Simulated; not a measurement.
BaBr2 in the 3R-MoS2-type structure, relaxed with r2SCAN+rVV10, was run in a plane-wave code under altered settings. All numbers are computed, without spin polarisation but where a row says otherwise.

```
Ba Br
1.0
     2.31648    1.33742    6.51410
    -2.31648    1.33742    6.51410
     0.00000   -2.67484    6.51410
Ba Br
1 2
Direct
  0.00039 0.00039 0.00039
  0.42645 0.42645 0.42645
  0.23982 0.23982 0.23982
```

The base run's other keys:
```yaml
kpoints:
  mp_grid: { grid: [4, 4, 4] }
hamiltonian:
  xc: pbe
scf:
  occupations: { method: fixed }
  n_extra_bands: 4
```

It takes 6 iterations with 2337 plane waves at 420 eV and 13 k points, and leaves a mean stress of +0.91 GPa. The gap over this mesh is 3.612 eV. It ran on 4 threads of Arm Neoverse N1 (shared host).

Outcomes, with energy and stress as changes against the base:
```
                               setting            outcome  ΔF (meV/atom)  Δ mean stress (GPa)  gap on the mesh (eV)  iterations  wall time
        scf.occupations: gaussian 0.05          converged            0.0                 0.00                 3.611           6      1.6 s
                  scf.n_extra_bands: 1          converged            0.0                 0.00                 3.611           6      1.4 s
               basis.ecutrho_ratio: 12          converged            0.0                 0.00                 3.611           7      2.2 s
                    scf.mixing.ndim: 1          converged            0.0                 0.00                 3.611          17      2.3 s
             scf.occupations: cold 0.2          converged            0.0                 0.00                 3.611           6      1.6 s
                    basis.ecutwfc: 750          converged           -0.5                 0.00                 3.611           7      2.8 s
                  scf.n_extra_bands: 0          converged            0.0                 0.00                 3.611           6      1.4 s
                 scf.n_extra_bands: 24          converged            0.0                 0.00                 3.612           6      2.4 s
      scf.occupations: fermi_dirac 0.2          converged            0.0                 0.00                 3.611           6      1.6 s
scf.occupations: methfessel_paxton 0.5          converged            0.0                 0.00                 3.611           6      1.6 s
                    basis.ecutwfc: 300  converged, warned          +17.9                 0.00                 3.616           7      1.2 s
                    basis.ecutwfc: 200  converged, warned           +750                +0.11                 3.722           6     0.76 s
         scf.occupations: gaussian 0.5          converged            0.0                 0.00                 3.611           6      1.6 s
```
A dash marks a value that wasn't obtained or can't be compared. Stress is positive in compression. The base took 2.2 s.

- basis.ecutwfc: 300. 1435 plane waves in place of 2337. The free energy moves by +17.9 meV an atom, the mean stress by 0.00 GPa and the gap on the mesh by +0.004 eV (to 3.616). The basis is too small: these are errors of the cutoff. Warned: cutoff below recommended.
- basis.ecutwfc: 200. 795 plane waves in place of 2337. The free energy moves by +750 meV an atom, the mean stress by +0.11 GPa and the gap on the mesh by +0.110 eV (to 3.722). The basis is too small: these are errors of the cutoff. Warned: cutoff below recommended.

Within 1 meV an atom, 0.1 GPa and 0.005 eV of the base stay: scf.occupations: gaussian 0.05; scf.n_extra_bands: 1; basis.ecutrho_ratio: 12; scf.mixing.ndim: 1; scf.occupations: cold 0.2; basis.ecutwfc: 750; scf.n_extra_bands: 0; scf.n_extra_bands: 24; scf.occupations: fermi_dirac 0.2; scf.occupations: methfessel_paxton 0.5; scf.occupations: gaussian 0.5.

Spin-orbit coupling is left out.
